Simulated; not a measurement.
What a trial cell of NbAs2 relaxes into

Theory: DFT PBE, scalar-relativistic, plane waves, PAW. Cutoff 420 eV, Γ-centred k mesh, Gaussian smearing, no spin polarisation in the final step.

NbAs2 was placed on the sites of a reported Hg2Rh cell (P4/mmm, No. 123), with Nb in place of Rh, As in place of Hg, at a guessed volume.

```xyz
3
Lattice="4.3289 0.0000 0.0000 0.0000 4.3289 0.0000 0.0000 0.0000 2.8517" Properties=species:S:1:pos:R:3 pbc="T T T"
Nb    0.0000    0.0000    0.0000
As    0.0000    2.1644    1.4258
As    2.1644    0.0000    1.4258
```

Steps on the 4×4×6 mesh (3 atoms). 7 of 9 steps are shown, and the free energy counts from the last. Trial steps that were taken back and renewals of the plane-wave basis can be among the rows.

| step | ΔF (meV/atom) | V (Å³/atom) | P (GPa) |
| --- | --- | --- | --- |
| 1 | 262.6 | 17.81 | 20.26 |
| 2 | 109.4 | 19.90 | 3.77 |
| 3 | 37.7 | 20.46 | 0.64 |
| 4 | 3.5 | 20.58 | -1.15 |
| 6 | 2.3 | 20.35 | -0.03 |
| 7 | 0.1 | 20.35 | 0.15 |
| 9 | 0.0 | 20.37 | 0.02 |

A final relaxation ran on a 12×12×14 mesh. The relaxed crystal, P4/mmm (No. 123):

```
Nb As
1.0
     4.27479    0.00000    0.00000
     0.00000    4.27479    0.00000
     0.00000    0.00000    3.33011
Nb As
1 2
Direct
  0.00000 0.00000 0.00000
  0.00000 0.50000 0.50000
  0.50000 0.00000 0.50000
```

* Volume per atom: 20.28 Å³
* Density: 6.62 g/cm³
* Energy over the elements: 0.01 eV/atom
* Gap on the 12×12×14 mesh: 0 eV (a metal)

The zero of energy is the elements' standard structures at the same level; no fitted shifts are applied.

The final run used a 12×12×14 mesh on its 3-atom cell and 0.10 eV smearing. For metals, differences of a few meV/atom aren't resolved.

A structure relaxed within its symmetry needn't be a true minimum.

Cost: 3 runs of about 3.1 core-minutes in all, on Arm Neoverse N1 (shared hosts).